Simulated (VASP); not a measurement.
**VASP 6.6.1 run: AlP**

INCAR

```
NBANDS = 28
GGA = PS
NELM = 120
LWAVE = .FALSE.
BMIX = 0.0001
LCHARG = .FALSE.
PREC = Accurate
SIGMA = 0.01
ISIF = 2
AMIX = 0.2
ISMEAR = 0
NSW = 0
IBRION = -1
LASPH = .TRUE.
LREAL = .FALSE.
EDIFF = 1E-7
ENCUT = 520
```

KPOINTS

```
KPOINTS created by Atomic Simulation Environment
0
Gamma
8 8 8
0 0 0
```

POSCAR

```
Al P
 1.0000000000000000
     0.0000000000000000    2.7392572088392972    2.7392572088392972
     2.7392572088392972    0.0000000000000000    2.7392572088392972
     2.7392572088392972    2.7392572088392972    0.0000000000000000
 Al  P
   1   1
Cartesian
  0.0000000000000000  0.0000000000000000  0.0000000000000000
  1.3696286044196486  1.3696286044196486  1.3696286044196486
```

The recommended PBE PAW datasets give the neutral cell 8 valence electrons.

Command

```
mpirun -np 1 vasp_std
```

OSZICAR

```
N       E                     dE             d eps       ncg     rms          rms(c)
DAV:   1     0.133348867983E+02    0.13335E+02   -0.26888E+03  1624   0.219E+02
DAV:   2    -0.106011795284E+02   -0.23936E+02   -0.22881E+02  2096   0.560E+01
DAV:   3    -0.113541517338E+02   -0.75297E+00   -0.74697E+00  2032   0.809E+00
DAV:   4    -0.113593528844E+02   -0.52012E-02   -0.52003E-02  1936   0.747E-01
DAV:   5    -0.113594239223E+02   -0.71038E-04   -0.71036E-04  1964   0.806E-02    0.434E+00
DAV:   6    -0.111380961492E+02    0.22133E+00   -0.13013E-01  1904   0.674E-01    0.349E+00
DAV:   7    -0.110034154155E+02    0.13468E+00   -0.34578E-01  1912   0.113E+00    0.187E+00
DAV:   8    -0.109952166481E+02    0.81988E-02   -0.25494E-02  1836   0.395E-01    0.356E-01
DAV:   9    -0.109952998773E+02   -0.83229E-04   -0.10015E-03  1968   0.852E-02    0.138E-01
DAV:  10    -0.109951156709E+02    0.18421E-03   -0.15770E-04  1864   0.256E-02    0.112E-01
DAV:  11    -0.109950907875E+02    0.24883E-04   -0.82013E-05  1936   0.205E-02    0.507E-02
DAV:  12    -0.109950887153E+02    0.20721E-05   -0.34852E-06  1856   0.497E-03    0.249E-02
DAV:  13    -0.109950889809E+02   -0.26554E-06   -0.41234E-07  1980   0.168E-03    0.159E-03
DAV:  14    -0.109950889679E+02    0.12911E-07   -0.64044E-09  1104   0.220E-04
   1 F= -.10995089E+02 E0= -.10995089E+02  d E =-.512151E-19
```

From OUTCAR

```
k-points           NKPTS =     29   k-points in BZ     NKDIM =     29   number of bands    NBANDS=     28

   NELECT =       8.0000    total number of electrons

   dimension x,y,z NGX =    30 NGY =   30 NGZ =   30
   dimension x,y,z NGXF=    60 NGYF=   60 NGZF=   60

  energy-cutoff  :      520.00
  volume of cell :       41.11
      direct lattice vectors                 reciprocal lattice vectors
     0.000000000  2.739257209  2.739257209    -0.182531235  0.182531235  0.182531235
     2.739257209  0.000000000  2.739257209     0.182531235 -0.182531235  0.182531235
     2.739257209  2.739257209  0.000000000     0.182531235  0.182531235 -0.182531235

 k-points in reciprocal lattice and weights: KPOINTS created by Atomic Simulation Env
   0.00000000  0.00000000  0.00000000       0.002
   0.12500000  0.00000000  0.00000000       0.016
   0.25000000  0.00000000  0.00000000       0.016
   0.37500000  0.00000000  0.00000000       0.016
   0.50000000  0.00000000  0.00000000       0.008
   0.12500000  0.12500000  0.00000000       0.012
   0.25000000  0.12500000  0.00000000       0.047
   0.37500000  0.12500000  0.00000000       0.047
   ...

 E-fermi :   4.5010

 k-point     1 :       0.0000    0.0000    0.0000
  band No.  band energies     occupation
      1      -7.0267      2.00000
      2       4.4426      2.00000
      3       4.4426      2.00000
      4       4.4426      2.00000
      5       7.5607      0.00000
      6       8.9407      0.00000
      7       8.9407      0.00000
      8       8.9407      0.00000
      9      13.2332      0.00000
     10      13.2332      0.00000
     11      14.4672      0.00000
     12      16.5151      0.00000
     13      16.5151      0.00000
     14      16.5151      0.00000
     15      20.3139      0.00000
     16      28.2674      0.00000
     17      28.2674      0.00000
     18      28.2674      0.00000
     19      29.5952      0.00000
     20      29.5952      0.00000
     21      30.5499      0.00000
     22      30.5499      0.00000
     23      30.5499      0.00000
     24      34.3819      0.00000
     25      34.3819      0.00000
     26      34.3819      0.00000
     27      40.1697      0.00000
     28      40.1697      0.00000

 k-point     2 :       0.1250    0.0000    0.0000
  band No.  band energies     occupation
      1      -6.8551      2.00000
      2       3.2040      2.00000
      3       4.2943      2.00000
      4       4.2943      2.00000
      5       8.0143      0.00000
      6       9.2230      0.00000
      7       9.2230      0.00000
      8       9.4274      0.00000
      9      12.7249      0.00000
     10      12.7249      0.00000
     11      15.1128      0.00000
     12      16.0423      0.00000
     13      17.6946      0.00000
     14      17.6946      0.00000
     15      21.5929      0.00000
     16      26.2780      0.00000
     17      26.2780      0.00000
     18      26.4253      0.00000
     19      29.1605      0.00000
     20      29.1605      0.00000
     21      31.1652      0.00000
     22      31.1652      0.00000
     23      32.0932      0.00000
     24      34.5666      0.00000
     25      36.4833      0.00000
     26      36.4833      0.00000
     27      37.7512      0.00000
     28      39.6476      0.00000

 ...

  Total       -0.0878425     -0.0878425     -0.0878425     -0.0000000      0.0000000     -0.0000000
  in kB       -3.4236310     -3.4236310     -3.4236310     -0.0000000      0.0000000     -0.0000000
  external PRESSURE =      -3.4236310 kB  Pullay stress =       0.0000000 kB

 POSITION                                       TOTAL-FORCE (eV/Angst)
 -----------------------------------------------------------------------------------
      0.00000      0.00000      0.00000        -0.000000      0.000000      0.000000
      1.36963      1.36963      1.36963         0.000000     -0.000000     -0.000000
 -----------------------------------------------------------------------------------
    total drift:                               -0.000000     -0.000000     -0.000000

  FREE ENERGIE OF THE ION-ELECTRON SYSTEM (eV)
  ---------------------------------------------------
  free  energy   TOTEN  =       -10.9950889679 eV

  energy  without entropy=      -10.9950889679  energy(sigma->0) =      -10.99508897
```

It converged. Results: gap between bands v and c on the k mesh 1.46 eV; least direct gap on the k mesh 3.12 eV; pressure -0.3 GPa. Band v is the last that the valence electrons fill when counted band by band, and c is the next.

On sound settings PBEsol gives a gap of 1.46 eV on its mesh and a pressure of -0.3 GPa for the intended cell.

The run took about 30 s on one core of a shared host (Intel Xeon Platinum 8488C) and held 0.17 GiB at most.
